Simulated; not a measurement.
Method: DFT PBE, scalar-relativistic, plane waves, PAW. All cells share a 420 eV cutoff and Γ-centred k meshes spaced about 0.3 Å⁻¹ or finer (0.25 for metals, 2π included). Collinear spin where magnetic atoms keep a moment.

Relaxed structures of ScTiF5, with energies over the first row. Coordination counts F atoms around Sc and Ti (those within 1.25 times the shortest such distance or 1.15 times the sum of covalent radii, 1.27 where that leaves under three; a plus sign parts nearer from farther groups).

```tsv
#	form	sites	V (Å³/atom)	coordination	ΔE (meV/atom)	moments
1	C2/c	Sc 4c; Ti 4d; F 8f, 8f, 4e	14.8	Sc 6, Ti 4+2	0	ferromagnetic moments up to 1.3 μB
2	P4/mmm	Sc 1c; Ti 1b; F 4i, 1a	10.4	Sc 12, Ti 8	263	ferromagnetic moments up to 1.1 μB
```

A further structure, relaxed alike (ferromagnetic moments up to 1.0 μB):

```xyz
7
Lattice="-1.9166 3.3590 4.0460 1.9166 -3.3590 4.0460 1.9166 3.3590 -4.0460" Properties=species:S:1:pos:R:3 pbc="T T T"
Sc    0.0000    0.0000    4.0460
Ti    0.0000    0.0000    0.0000
F     0.0000    0.0000    6.0379
F     1.9166    0.0000    0.0000
F     0.0000    0.0000    2.0542
F     0.0000    2.1194    0.0000
F     0.0000    4.5987    0.0000
```

Problem. Where does it fall in the ranking, and at what energy?

Solution. It falls between rows 1 and 2, 39 meV/atom above row 1, with space group Immm (No. 71) and 14.9 Å³/atom. Counting F atoms around Sc and Ti, this cell has Sc 2+4, Ti 6 and row 1 has Sc 6, Ti 4+2. Sc is surrounded by 2 F at 1.99 Å and 4 F at 2.28 Å; Ti has 2 F at 1.92 Å and 4 F at 2.05–2.12 Å; F on a site of symmetry mm2 is surrounded by 1 Sc at 1.99 Å and 1 Ti at 2.05 Å; F on a site of symmetry mmm has 2 Ti at 1.92 Å; 1 more site not described.

In such compounds of Ti a zero gap at this level may well be an artefact, since no Hubbard U is applied. The magnetic state reached may not be the lowest. Cells relaxed within their symmetry can be saddle points. Some candidate types were left out of the draw beforehand, so a known form may be missing.

Time and hardware: 3 of the runs behind this (PBE cell relaxation; inputs of 7 to 14 atoms) needed 84 s to 18 min of wall time each, on one thread of Intel Xeon 6975P-C (Granite Rapids). Launch command: `dft run input.yaml --threads 1 --pin off --max-ram 2560MiB --backend cpu --events-out ev --progress --plain --runs-dir out`. The hosts were shared with other jobs. The program was a development build.
